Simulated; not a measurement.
Molecular dynamics on a 1×1×1 supercell (4 atoms) of Ga2AsN (ordering on zincblende), relaxed with r2SCAN. Forces come from PBEsol in a plane-wave code: Langevin thermostat and barostat (NPT), 2200 K, steps of 1 fs. Classical nuclei, no spin polarisation; a few dozen steps show the first response, not equilibrium. The structure comes from a prototype and may be hypothetical.

```yaml
crystal:
  lattice:
    - [1.7964273745, 1.0371678282, 5.9832816445]
    - [-1.7964273745, 1.0371678282, 5.9832816445]
    - [0.0, -2.0743356565, 5.9832816445]
  atoms:
    - { symbol: "N", position: [0.0008591724, 0.0008591724, 0.0008591724] }
    - { symbol: As, position: [0.5019512133, 0.5019512133, 0.5019512133] }
    - { symbol: Ga, position: [0.6378321106, 0.6378321106, 0.6378321106] }
    - { symbol: Ga, position: [0.1093575037, 0.1093575037, 0.1093575037] }
kpoints:
  mp_grid: { grid: [4, 4, 4] }
hamiltonian:
  xc: pbesol
scf:
  occupations: { method: fermi_dirac, width: 0.19 }
md:
  ensemble: npt_langevin
  temperature: 2200
  timestep: 1.0
  n_steps: 30
  initial_velocities: maxwell_boltzmann
  seed: 782
```

Run as `dft run input.yaml --threads 4 --pin off --max-ram 3686MiB --backend cpu --events-out ev --progress --plain --runs-dir out`.

Question: It ran on 4 threads of Arm Neoverse N1, with other jobs on the host, load about 0.8 per core. About how long did it take, and how much host memory at the peak?

Answer: About 82 s, with a peak of 0.43 GiB.

Question: How do temperature and energy develop?

Answer: The temperature starts at 1650 K, is lowest at step 29 (859 K, 29 fs) and ends at 908 K. The thermostat hasn't had time to restore it. The atoms start on their lattice sites with kinetic energy alone, so much of it first passes into potential energy. The first value is 3/4 of the setting, since velocities are drawn without the motion of the centre of mass and T is counted over all atoms.

| step | t (fs) | T (K) | free energy F from step 0 (meV/atom) | kinetic energy (meV/atom) | pressure (GPa) | volume (Å³/atom) | largest force (eV/Å) |
| --- | --- | --- | --- | --- | --- | --- | --- |
| 0 | 0 | 1650 | 0.0 | 213.3 | 1.60 | 16.72 | 0.46 |
| 1 | 1 | 1667 | 0.1 | 215.5 | 1.75 | 16.72 | 0.31 |
| 2 | 2 | 1995 | 0.6 | 257.8 | 2.14 | 16.72 | 0.42 |
| 3 | 3 | 1853 | 1.4 | 239.5 | 2.13 | 16.72 | 0.59 |
| 4 | 4 | 1784 | 2.8 | 230.6 | 2.21 | 16.71 | 0.76 |
| 5 | 5 | 1798 | 5.1 | 232.3 | 2.40 | 16.71 | 0.95 |
| 6 | 6 | 1799 | 8.1 | 232.5 | 2.59 | 16.70 | 1.15 |
| 7 | 7 | 1579 | 11.5 | 204.1 | 2.58 | 16.70 | 1.34 |
| 8 | 8 | 1496 | 15.3 | 193.4 | 2.71 | 16.69 | 1.53 |
| 9 | 9 | 1363 | 19.4 | 176.2 | 2.83 | 16.68 | 1.71 |
| 10 | 10 | 1297 | 23.1 | 167.7 | 2.97 | 16.67 | 1.86 |
| 11 | 11 | 1493 | 25.8 | 193.0 | 3.29 | 16.65 | 1.94 |
| 12 | 12 | 1495 | 28.0 | 193.3 | 3.45 | 16.63 | 1.98 |
| 13 | 13 | 1617 | 30.4 | 209.1 | 3.74 | 16.61 | 2.01 |
| 14 | 14 | 1556 | 32.1 | 201.2 | 3.81 | 16.60 | 2.02 |
| 15 | 15 | 1576 | 32.8 | 203.7 | 3.88 | 16.58 | 1.97 |
| 16 | 16 | 1394 | 33.0 | 180.1 | 3.76 | 16.56 | 1.89 |
| 17 | 17 | 1275 | 32.4 | 164.8 | 3.63 | 16.55 | 1.76 |
| 18 | 18 | 1420 | 31.8 | 183.5 | 3.70 | 16.54 | 1.61 |
| 19 | 19 | 1416 | 31.4 | 183.0 | 3.63 | 16.52 | 1.45 |
| 20 | 20 | 1247 | 31.0 | 161.1 | 3.38 | 16.52 | 1.29 |
| 21 | 21 | 1117 | 30.8 | 144.4 | 3.13 | 16.52 | 1.16 |
| 22 | 22 | 1173 | 30.8 | 151.7 | 2.97 | 16.53 | 1.06 |
| 23 | 23 | 1114 | 30.9 | 143.9 | 2.73 | 16.54 | 1.03 |
| 24 | 24 | 1023 | 31.4 | 132.2 | 2.49 | 16.53 | 1.01 |
| 25 | 25 | 996 | 32.4 | 128.8 | 2.33 | 16.53 | 0.99 |
| 26 | 26 | 977 | 33.8 | 126.2 | 2.18 | 16.54 | 0.99 |
| 27 | 27 | 939 | 35.5 | 121.4 | 2.00 | 16.54 | 1.03 |
| 28 | 28 | 1048 | 37.5 | 135.5 | 1.92 | 16.54 | 1.08 |
| 29 | 29 | 859 | 39.7 | 111.0 | 1.56 | 16.55 | 1.12 |
| 30 | 30 | 908 | 41.8 | 117.4 | 1.41 | 16.56 | 1.15 |

Positions (Å) and forces (eV/Å) at step 30:
```
cell (Å): 1.790 1.034 5.963; -1.790 1.034 5.963; 0.000 -2.067 5.963
N   -0.111   0.174   0.021     0.312   0.574   0.425
As   0.022  -0.077   9.041     0.639  -0.249   0.278
Ga  -0.062   0.314  11.505    -0.109  -1.013  -0.539
Ga   0.093  -0.115   1.952    -0.842   0.687  -0.164
```
